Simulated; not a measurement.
Input

```yaml
crystal:
  lattice:
    - [5.303478695, 0.0, 0.0]
    - [-2.6517393475, 4.5929472783, 0.0]
    - [0.0, 0.0, 8.7731286591]
  atoms:
    - { symbol: Rb, position: [0.3333333333, 0.6666666667, 0.25] }
    - { symbol: Rb, position: [0.6666666667, 0.3333333333, 0.75] }
hamiltonian:
  xc: r2scan
  pseudopotentials:
    kind: paw
    paw:
      Rb: "pseudopotentials/Rb.paw"
basis:
  ecutwfc: 500
  fft_grid_basis: typed
kpoints:
  mp_grid: { grid: [8, 8, 5], shift: [0, 0, 0] }
magnetization:
  spin_polarized: false
scf:
  occupations: { method: fermi_dirac, width: 0.1 }
  lower_state_search: "off"
output:
  stress: true
```

and its output:

```
Engine: dft, x86_64-unknown-linux-gnu
Pseudopotentials: kind: paw
Pseudopotential: Rb, paw, valence charge 9, recommended cutoff 500 eV (meta_gga) 
Functional definition: r2SCAN
  parameter k0 = 0.174
  parameter k1 = 0.065
  parameter a1 = 4.9479
  exchange = r2scan_x(k0 = k0, k1 = k1, a1 = a1)
  correlation = r2scan_c
Crystal: 2 atoms, lattice volume = 213.701 Å³
Basis set: ecut = 500 eV, 5395 PW (Γ), exchange–correlation on 160×160×256 points (64 copies of the dense FFT grid, shifted against one another)
Bands: 13, of which v1, the nominal top of the filled ones, is band 9 counted from 1 (8 counted from 0)
Symmetry: 24 space group operations
Space group: P63/mmc (ITA 194), of the structure as read, at distance tolerance 6.0e-5 Å
k-points: 30 of 320
Non-local potential: Rb, projectors of the file, l = 0: 3, l = 1: 2, l = 2: 2
PAW form: soft (Blöchl's): semilocal exchange-correlation on the pseudo side does not see the compensation charge
PAW frozen core: Rb, regenerated for the run's functional (the file was generated under x = pbe(κ = 0.804, μ = 0.2195149727645171), c = pbe(β = 0.06672455060314922))
PAW one-centre angular grid: Rb, 302 points (default); XC on 160 Gauss nodes
Initial density: superposition of atomic densities (neutral atoms: chi_scale 0, normalization atom), corrected by the library's trained network
Initial wavefunctions: pseudopotential atomic-orbital guess
Functional: x = r2scan, c = r2scan; τ floored in thin density (d = 2e-4 eV/Å³)
SCF iter   1: F=-6555.997063 eV  HF=-6555.984549 eV  |F-HF|=1.25e-2  |Δ(HF+E_count)|=         —  Δρ=2.13e-3  dr2=4.70e-3  dr2_τ=1.03e-3  ethr=1.77e-3  ⟨swp⟩=7.7  Hψ=2754  notcnv=0
SCF iter   2: F=-6556.000021 eV  HF=-6555.996686 eV  |F-HF|=3.34e-3  |Δ(HF+E_count)|=   1.21e-2  Δρ=1.43e-3  dr2=2.83e-3  dr2_τ=1.53e-4  ethr=2.61e-5  ⟨swp⟩=2.0  Hψ=1139  notcnv=0
SCF iter   3: F=-6556.000557 eV  HF=-6556.000395 eV  |F-HF|=1.63e-4  |Δ(HF+E_count)|=   3.71e-3  Δρ=3.33e-4  dr2=3.04e-4  dr2_τ=5.54e-5  ethr=1.57e-5  ⟨swp⟩=2.0  Hψ=839  notcnv=0
SCF iter   4: F=-6556.000584 eV  HF=-6556.000646 eV  |F-HF|=6.18e-5  |Δ(HF+E_count)|=   2.51e-4  Δρ=1.54e-4  dr2=1.87e-4  dr2_τ=1.10e-5  ethr=1.69e-6  ⟨swp⟩=2.5  Hψ=756  notcnv=0
SCF iter   5: F=-6556.000622 eV  HF=-6556.000616 eV  |F-HF|=5.47e-6  |Δ(HF+E_count)|=   2.95e-5  Δρ=3.92e-5  dr2=6.16e-6  dr2_τ=3.40e-7  ethr=1.04e-6  ⟨swp⟩=2.7  Hψ=753  notcnv=0
SCF iter   6: F=-6556.000684 eV  HF=-6556.000687 eV  |F-HF|=2.62e-6  |Δ(HF+E_count)|=   7.01e-5  Δρ=2.32e-5  dr2=3.65e-6  dr2_τ=5.64e-8  ethr=3.42e-8  ⟨swp⟩=3.0  Hψ=699  notcnv=0
SCF iter   7: F=-6556.000685 eV  HF=-6556.000685 eV  |F-HF|=2.98e-7  |Δ(HF+E_count)|=   1.67e-6  Δρ=1.38e-5  dr2=5.81e-7  dr2_τ=7.78e-8  ethr=2.03e-8  ⟨swp⟩=2.9  Hψ=639  notcnv=0
SCF iter   8: F=-6556.000685 eV  HF=-6556.000685 eV  |F-HF|=1.31e-7  |Δ(HF+E_count)|=   9.64e-8  Δρ=4.43e-6  dr2=1.83e-7  dr2_τ=3.10e-10  ethr=3.23e-9  ⟨swp⟩=2.0  Hψ=473  notcnv=0
SCF iter   9: F=-6556.000685 eV  HF=-6556.000685 eV  |F-HF|=1.00e-9  |Δ(HF+E_count)|=   9.18e-8  Δρ=5.82e-7  dr2=2.06e-9  dr2_τ=4.49e-11  ethr=5.56e-10  ⟨swp⟩=4.7  Hψ=1385  notcnv=0
SCF 1 converged in 9 iterations: F = -6556.000685 eV  dr2 = 2.06e-9
SCF converged after 9 iterations
Free energy (F): -6556.000685 eV
Harris-Foulkes:  -6556.000685 eV  (|F-HF|=1.00e-9)
Internal energy: -6555.939093 eV  (E = F + TS)
E sigma→0 (E₀):  -6555.969889 eV
Entropy (-TS):   -0.061592 eV (-30.796 meV/atom)
Fermi energy:    1.369543 eV
--- Per-component energies (eV) ---
  E_band       = -261.926052
  E_kinetic    = 382.099723
  E_local      = -1481.296476  (includes V_loc(G=0)·N_el)
  E_nonlocal   = 344.759435
  E_hartree    = 423.975471
  E_xc         = -245.691386
  E_vxc        = -297.111154  (∫ρ·V_xc dr)
  E_paw        = -5269.599602  (= ΣΔE_a)
  E_vpaw       = -74.994801  (= ΣTr[D̂ρ^β])
  E_aug_tail   = -0.000001  (compensation charges beyond the density's cutoff)
  E_vtau       = 16.666624  (kinetic-family band-sum trace: ∫τ·v_τ [+ j·A + Jᵃ·Aᵃ] dr)
  E_ewald      = -709.892402
  E_core_change = -0.293855  (= ΣΔE_core)
  E_smearing   = -0.061592  (= −TS)
  E_closure    = 0.000000  (closes the sum)
  Σ components = -6556.000685   (vs F -6556.000685, Δ=0.00e0)
--- Stress (GPa, compression-positive) ---
       -0.214319      -0.000000       0.000000
        0.000000      -0.214319       0.000000
        0.000000       0.000000      -0.270860
  P = ⅓ Tr σ = -0.2332 GPa (-2.332 kbar)
```

Command:

```sh
dft run input.yaml --threads 1 --pin off --max-ram 3584MiB --backend cpu --events-out ev --progress --plain --runs-dir out
```

On 1 thread of Intel(R) Xeon(R) Platinum 8259CL CPU @ 2.50GHz (Skylake/Cascade Lake) (shared host) this took about 20 s of wall time and 19 s of CPU time.
